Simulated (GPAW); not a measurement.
Set up this calculation in GPAW 26.7.0, as a Python script.

* Task: single point from a typed occupation
* Functional: PBE
* Potentials or basis: GPAW PAW data sets (gpaw-data 1.2.1)
* Cutoff: 600 eV
* Basis: pw
* k mesh: 7 × 7 × 7
* Occupations: gaussian, width 0.05 eV
* Spin: no spin polarisation
* Hubbard terms: Co d U = 2 eV
* Maxiter: 120
* start of the occupation matrix: atoms
* Convergence: density=0.0001 energy=1e-05

The structure of CoO lies in CoO.xyz:

```xyz
2
Lattice="2.5705263100 0.0000000000 0.0000000000 0.0000000000 2.5705263100 0.0000000000 0.0000000000 0.0000000000 2.5705263100" Properties=species:S:1:pos:R:3 pbc="T T T"
Co     0.0000000000      0.0000000000      0.0000000000
O      1.2852631550      1.2852631550      1.2852631550
```

Measurements of this composition are mostly on another form, of space group No. 225.

The input as run:

run.py

```python
import numpy as np
from ase.io import read
from gpaw import PW
from gpaw.dft import DFT
from gpaw.hubbard import aoom

atoms = read('CoO.xyz')

dft = DFT(atoms,
          mode=PW(600),
          xc='PBE',
          kpts={'size': (7, 7, 7), 'gamma': True},
          occupations={'name': 'methfessel-paxton', 'order': 0, 'width': 0.05},
          setups={'Co': ':d,2.0'},
          nbands=19,
          convergence={'density': 0.0001, 'energy': 1e-05},
          maxiter=120,
          txt='gpaw.txt')
print(f'Energy: {dft.calculate_energy():.6f} eV')
print('Forces (eV/A):')
print(dft.calculate_forces().round(4))
print('Stress (eV/A^3):', dft.calculate_stress().round(6))
dft.write_converged()
dft.write_gpw_file('gs.gpw')
for a, l in {0: 2}.items():
    setup = dft.setups[a]
    for s, D_ii in enumerate(dft.density.D_asii[a]):
        n_mm = aoom(D_ii, l, setup.l_j, setup.n_j, setup.N0_q)[0] / 2
        print(f'atom {a} spin {s} trace {n_mm.trace():.4f} eigenvalues', *np.linalg.eigvalsh(n_mm).round(3))
        np.savetxt(f'occupation-{a}-{s}.dat', n_mm, fmt='%8.4f')
```

Potentials or basis: GPAW PAW data sets (gpaw-data 1.2.1), pw.

Command:

```bash
$ OMP_NUM_THREADS=1 python run.py
```

Results of the run:

```yaml
Pressure: -7.7 GPa
Band_gap_on_the_k_mesh: none (metal or under the smearing width)
```

Caveat: the cutoff is short for stress and forces, so pressures can be off by a GPa or more; an odd number of electrons without spin polarisation forces a metal; a magnetic or distorted state may lie lower; the run has no spin polarisation; U without spin polarisation on a metal has little footing.

Run time: 18 s on 1 thread of Intel(R) Xeon(R) Processor @ 2.50GHz (Skylake/Cascade Lake) (shared host), peak memory 0.13 GiB.
